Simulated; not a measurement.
Input

```yaml
crystal:
  lattice:
    - [3.7237394504, 0.0, 0.0]
    - [-1.8618697252, 3.2248529611, 0.0]
    - [0.0, 0.0, 12.7897153081]
  atoms:
    - { symbol: Nd, position: [0.0, 1.0, 0.0], spin: 3.736 }
    - { symbol: Nd, position: [0.0, 0.0, 0.5], spin: 3.736 }
    - { symbol: Nd, position: [0.3333333333, 0.6666666667, 0.75], spin: -3.727 }
    - { symbol: Nd, position: [0.6666666667, 0.3333333333, 0.25], spin: -3.727 }
hamiltonian:
  xc: rpbe
  pseudopotentials:
    kind: paw
    paw:
      Nd: "pseudopotentials/Nd.paw"
basis:
  ecutwfc: 420
  fft_grid_basis: typed
kpoints:
  mp_grid: { grid: [13, 13, 4], shift: [0, 0, 0] }
magnetization:
  spin_polarized: true
scf:
  occupations: { method: fermi_dirac, width: 0.05 }
output:
  stress: true
```

and its output:

```
band count auto-derived: 59 (N_el = 56.0; filled up to band 28; 43 by the electrons, moments and atoms)
Engine: dft, x86_64-unknown-linux-gnu
Pseudopotentials: kind: paw
Pseudopotential: Nd, paw, valence charge 14, recommended cutoff 420 eV (normal) 
Functional definition: RPBE
  parameter kappa = 0.804
  parameter beta = 0.06672455060314922
  exchange = rpbe_x(kappa = kappa, mu = beta*pi^2/3)
  correlation = pbe_c(beta = beta)
Crystal: 4 atoms, lattice volume = 153.585 Å³
Basis set: ecut = 420 eV, 3019 PW (Γ)
Bands: 59, of which v1, the nominal top of the filled ones, is band 28 counted from 1 (27 counted from 0)
Symmetry: 24 space group operations
Space group: P63/mmc (ITA 194), of the structure as read, at distance tolerance 5.4e-5 Å
Magnetic group: BNS 194.263 (UNI 1493), of the structure as read, at distance tolerance 5.4e-5 Å
k-points: 63 of 676
Non-local potential: Nd, projectors of the file, l = 0: 3, l = 1: 2, l = 2: 2, l = 3: 3
PAW form: soft (Blöchl's): semilocal exchange-correlation on the pseudo side does not see the compensation charge
PAW frozen core: Nd, regenerated for the run's functional, and the local potential with it (the file was generated under x = pbe(κ = 0.804, μ = 0.2195149727645171), c = pbe(β = 0.06672455060314922))
PAW one-centre angular grid: Nd, 590 points (default); XC on 64 Gauss nodes
Initial density: superposition of atomic densities (chi_scale 0.1, normalization cell)
Starting moments: Σ|m| = 14.926 μB on 4 of 4 sites
Initial wavefunctions: pseudopotential atomic-orbital guess
Functional: x = rpbe, c = pbe(β = 0.06672455060314922)
iter 1 solved again at ethr=7.68e-5 eV; its pass at ethr=3.10e-3 eV (dr2=4.30e-2 eV) is discarded
SCF iter   1: F=—  HF=-29358.857523 eV  |F-HF|=—  |Δ(HF+E_count)|=         —  Δρ=5.05e-2 (↑5.05e-2 ↓5.05e-2)  dr2=4.38e-2  dr2_m=3.57e0  M=-0.035 μB ∫|m|=14.616 μB  β_m=0.30  ethr=7.68e-5  ⟨swp⟩=3.3  Hψ=35662  notcnv=0
Mixer restart at iter 1: flushing history
spin=Collinear: Kerker preconditioning applied to the charge; magnetization (m = ρ↑ − ρ↓) channel mixes plain (no charge-response kernel on spin).
SCF iter   2: F=—  HF=-29360.574769 eV  |F-HF|=—  |Δ(HF+E_count)|=         —  Δρ=3.72e-2 (↑3.71e-2 ↓3.72e-2)  dr2=4.46e-2  dr2_m=1.91e0  M=-0.039 μB ∫|m|=14.781 μB  β_m=0.30  ethr=7.68e-5  ⟨swp⟩=2.0  Hψ=14835  notcnv=0
...
Free energy (F): -29364.446018 eV
Harris-Foulkes:  -29364.446018 eV  (|F-HF|=1.44e-9)
Internal energy: -29364.348510 eV  (E = F + TS)
E sigma→0 (E₀):  -29364.397264 eV
Entropy (-TS):   -0.097508 eV (-24.377 meV/atom)
Fermi energy:    10.632915 eV
--- Per-component energies (eV) ---
  E_band       = -143.077688
  E_kinetic    = 1416.594262
  E_local      = -3326.106864  (includes V_loc(G=0)·N_el)
  E_nonlocal   = 223.126371
  E_hartree    = 1308.863892
  E_xc         = -886.453042
  E_vxc        = -952.412975  (∫ρ·V_xc dr)
  E_paw        = -23269.219821  (= ΣΔE_a)
  E_vpaw       = -122.005648  (= ΣTr[D̂ρ^β])
  E_aug_tail   = -0.000000  (compensation charges beyond the density's cutoff)
  E_ewald      = -4830.748604
  E_core_change = -0.404705  (= ΣΔE_core)
  E_smearing   = -0.097508  (= −TS)
  E_closure    = 0.000000  (closes the sum)
  Σ components = -29364.446018   (vs F -29364.446018, Δ=0.00e0)
--- Stress (GPa, compression-positive) ---
        0.481238       0.000035       0.000000
       -0.000035       0.481238       0.000000
        0.000000       0.000000       0.315709
  P = ⅓ Tr σ = 0.4261 GPa (4.261 kbar)
--- Band table (eV; the first three rows and the last of 174) ---
  k-point 0 ↑: bands = ["-26.7564", "-26.7558", "-25.0952", "-25.0941", "-8.1260", "-8.0311", "-7.6620", "-7.6620", "-7.6609", "-7.6609", "-6.7646", "-6.6361", "-6.3265", "-6.3265", "-6.3248", "-6.3248", "6.9621", "7.8707", "8.6929", "9.1966", "10.2462", "10.2463", "10.2463", "10.2466", "10.2487", "10.2487", "10.3169", "10.4055", "11.2478", "11.2572", "11.3459", "11.3459", "11.3474", "11.3474", "11.3670", "11.9043", "12.1433", "12.2106", "12.2574", "12.2574", "12.2905", "12.2905", "12.6358", "12.6828", "12.7204", "12.7204", "12.7733", "12.7733", "12.8851", "12.9018", "13.0943", "13.0943", "13.3798", "13.3798", "13.4078", "13.4078", "13.4530", "13.4847", "13.5150"]
  k-point 1 ↑: bands = ["-26.7564", "-26.7559", "-25.0951", "-25.0943", "-8.1131", "-8.0462", "-7.6619", "-7.6619", "-7.6610", "-7.6610", "-6.7447", "-6.6540", "-6.3263", "-6.3262", "-6.3250", "-6.3250", "7.0526", "7.6530", "8.8612", "9.1714", "10.2461", "10.2464", "10.2466", "10.2466", "10.2483", "10.2483", "10.3322", "10.3955", "11.2419", "11.2543", "11.3458", "11.3461", "11.3468", "11.3472", "11.4569", "11.9600", "11.9786", "12.2057", "12.2555", "12.2722", "12.2778", "12.2969", "12.6365", "12.6615", "12.7018", "12.7304", "12.7639", "12.8212", "12.8898", "12.9006", "13.0739", "13.1450", "13.2753", "13.3214", "13.4296", "13.4445", "13.4585", "13.4808", "13.4936"]
  k-point 2 ↑: bands = ["-26.7561", "-26.7561", "-25.0947", "-25.0947", "-8.0807", "-8.0807", "-7.6614", "-7.6614", "-7.6614", "-7.6614", "-6.6983", "-6.6983", "-6.3256", "-6.3256", "-6.3256", "-6.3256", "7.3059", "7.3059", "9.0708", "9.0708", "10.2461", "10.2461", "10.2474", "10.2474", "10.2475", "10.2475", "10.3669", "10.3669", "11.2467", "11.2467", "11.3460", "11.3460", "11.3465", "11.3465", "11.6914", "11.6914", "12.0921", "12.0921", "12.2645", "12.2645", "12.2899", "12.2899", "12.6415", "12.6415", "12.7066", "12.7066", "12.8153", "12.8153", "12.8966", "12.8966", "13.1387", "13.1387", "13.2230", "13.2230", "13.4589", "13.4589", "13.4705", "13.4705", "13.4750"]
  k-point 86 ↓: bands = ["-26.6612", "-26.6612", "-25.0213", "-25.0213", "-8.2410", "-8.2410", "-8.1273", "-8.1273", "-7.8927", "-7.8927", "-6.9192", "-6.9192", "-6.8050", "-6.8050", "-6.6288", "-6.6288", "9.9641", "9.9641", "10.0544", "10.0544", "10.2519", "10.2519", "10.3890", "10.3890", "10.4993", "10.4993", "10.6618", "10.6618", "10.7540", "10.7540", "11.0547", "11.0547", "11.1434", "11.1434", "11.2123", "11.2123", "11.4106", "11.4106", "11.6980", "11.6980", "12.2346", "12.2346", "12.5863", "12.5863", "12.6389", "12.6389", "12.6963", "12.6963", "13.1796", "13.1796", "13.3140", "13.3140", "13.3559", "13.3559", "13.4248", "13.4248", "13.6410", "13.6410", "14.5190"]
Error: SIGTERM received: cancelled ahead of the end of the searches for a lower state and the checks behind the self-consistent cycle: the result that stood is reported, with what was made of it, and may lie above the state on which the run would have ended. A resume of goes on from the state saved last, or from a result that was left at `state.next`, and makes the searches and checks that nothing else bars: give the resume the same folder of runs
Name the folder of runs with --runs-dir
```

The run was cut off at its time limit.

The f occupation was not exhaustively searched.

Time and hardware: the RPBE equation of state behind this (4 atoms in its input) was stopped at its time limit after 11 min of wall time on 4 threads (processor not recorded). The program was a development build.
